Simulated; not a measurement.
`FC(F)F` + `CCO` → `CCOC(F)F` + H–F at 400 K and 1 bar (substitution at a C–F bond).

Gas-phase electronic energies from the program, PBE0-D4/def2-TZVP geometries. CCSD(T)/CBS is the MP2 limit (def2-TZVPP, def2-QZVPP) plus CCSD(T) − MP2 in def2-TZVPP, frozen cores. This one scheme is used for every species. One conformer a species, not always the lowest.

```json
{"species": "`FC(F)F`", "CCSD(T)/CBS energy (Eh)": "-338.02896", "H − E (kJ/mol)": "84.0", "S (J/(mol·K))": "275.7"}
{"species": "`CCO`", "CCSD(T)/CBS energy (Eh)": "-154.88256", "H − E (kJ/mol)": "231.6", "S (J/(mol·K))": "290.7"}
{"species": "`CCOC(F)F`", "CCSD(T)/CBS energy (Eh)": "-392.52276", "H − E (kJ/mol)": "278.1", "S (J/(mol·K))": "372.8"}
{"species": "H–F", "CCSD(T)/CBS energy (Eh)": "-100.39570", "H − E (kJ/mol)": "36.5", "S (J/(mol·K))": "182.2"}
```

H − E and S are ideal-gas, rigid-rotor, harmonic terms from PBE0-D4/def2-TZVP, for one conformer and one mirror image of each species. 1 Eh = 2625.50 kJ/mol, R = 8.31446 J/(mol·K).

**Question.** By hand: ΔE, ΔH, ΔS and ΔG.

**Answer.** ΔE = (-392.52276) + (-100.39570) − (-338.02896) − (-154.88256) = -0.00694 Eh = -18.2 kJ/mol. Δ(H − E) = 278.1 + 36.5 − 84.0 − 231.6 = -1.0, so ΔH = -19.2 kJ/mol. ΔS = 372.8 + 182.2 − 275.7 − 290.7 = -11.4 J/(mol·K). ΔG = -19.2 − 400 × (-11.4)/1000 = -14.6 kJ/mol.

**Question.** By hand: the equilibrium constant, and the temperature at which ΔG would vanish if ΔH and ΔS stayed fixed.

**Answer.** log₁₀ K = −ΔG/(RT ln 10) = 1.9. ΔG = 0 at ΔH/ΔS = 1684 K, though so small a ΔS makes that figure unsure.

The number of gas molecules stays the same, so ΔS is small and ΔH decides. A doubt of 5 kJ/mol in ΔE shifts log₁₀ K by 0.7 here. Other conformers and mirror images would add mixing entropy, several J/(mol·K) or more a flexible species. These are equilibria of isolated gas molecules and say nothing of rates. Largest T1 diagnostic: 0.012 (customary marks: 0.02 for closed shells, 0.045 for open ones).

Wall-clock times of runs on species here (2 to 12 atoms): PBE0-D4/def2-TZVPP single point (4 runs), 0.15 to 3.3 s each; PBE0-D4/def2-TZVP relaxation (4 runs), 0.76 to 26 s each; CCSD(T)/def2-TZVPP single point (4 runs), 0.25 s to 6.8 min each; CCSD(T)/def2-QZVPP single point (2 runs), 0.75 to 44 s each; MP2/def2-QZVPP single point (2 runs), 15 to 33 s each; PBE0-D4/def2-TZVP vibrational analysis (4 runs), 1.2 s to 3.2 min each. They ran on 2 to 4 threads of Arm Neoverse V2 (where recorded). Some hosts were shared with other jobs. The program was a development build.
